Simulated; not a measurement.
# A relaxed cell of Li$_{6}$Cd$_{3}$N against its rivals

Atoms and cell were relaxed at zero pressure (11.9 % in volume from the start). The relaxed cell:

```
Cd N Li
1.0
     0.00000    4.47629    4.47629
     4.47629    0.00000    4.47629
     4.47629    4.47629    0.00000
Cd N Li
3 1 6
Direct
  0.00000 0.00000 0.00000
  0.25000 0.25000 0.25000
  0.75000 0.75000 0.75000
  0.50000 0.50000 0.50000
  0.70870 0.29130 0.70870
  0.70870 0.29130 0.29130
  0.29130 0.70870 0.29130
  0.29130 0.70870 0.70870
  0.70870 0.70870 0.29130
  0.29130 0.29130 0.70870
```

Space group Fm-3m (No. 225); conventional cell a = 8.953 Å, b = 8.953 Å, c = 8.953 Å, α = 90.00°, β = 90.00°, γ = 90.00°.

Method: r2SCAN, PAW datasets, plane waves to 500 eV, 7×7×7 Γ-centred mesh, fermi-dirac occupations of width 0.100 eV. Spin: none; no U, no spin-orbit coupling.

**Question.** Where does it lie against the elements?

**Answer.** -0.171 eV an atom at 0 K against the elements' lowest computed crystals and the free molecules of gases, with no empirical correction.

**Question.** Does it lie on the convex hull?

**Answer.** Among the phases that we computed and relaxed alike, the lowest mixture with other formulas is 60 % LiCd + 40 % Li$_{3}$N (shares of atoms). The cell lies 162 meV an atom above it, so it would gain by splitting into them.

The start was: a known structure type with other elements put in, at an estimated volume. An invented cell need not be a known compound.

Caveats: an odd electron count without spin, so a state with a moment may lie lower; differences under 20 meV an atom lie within the error of meshes and cutoff; the relaxation keeps the start's symmetry, so a distorted cell may lie lower; a metal without spin among anions, where moments or a distortion may lower the energy.

Cost: the run behind this (10 atoms in its input) took 1.8 min (wall time) on 2 threads of Arm Neoverse V2, with a peak memory of 1 GiB. Launch command: `dft run input.yaml --threads 2 --pin off --max-ram 3584MiB --backend cpu --events-out ev --progress --plain --runs-dir out`. The host was shared with other jobs. The program was a development build.
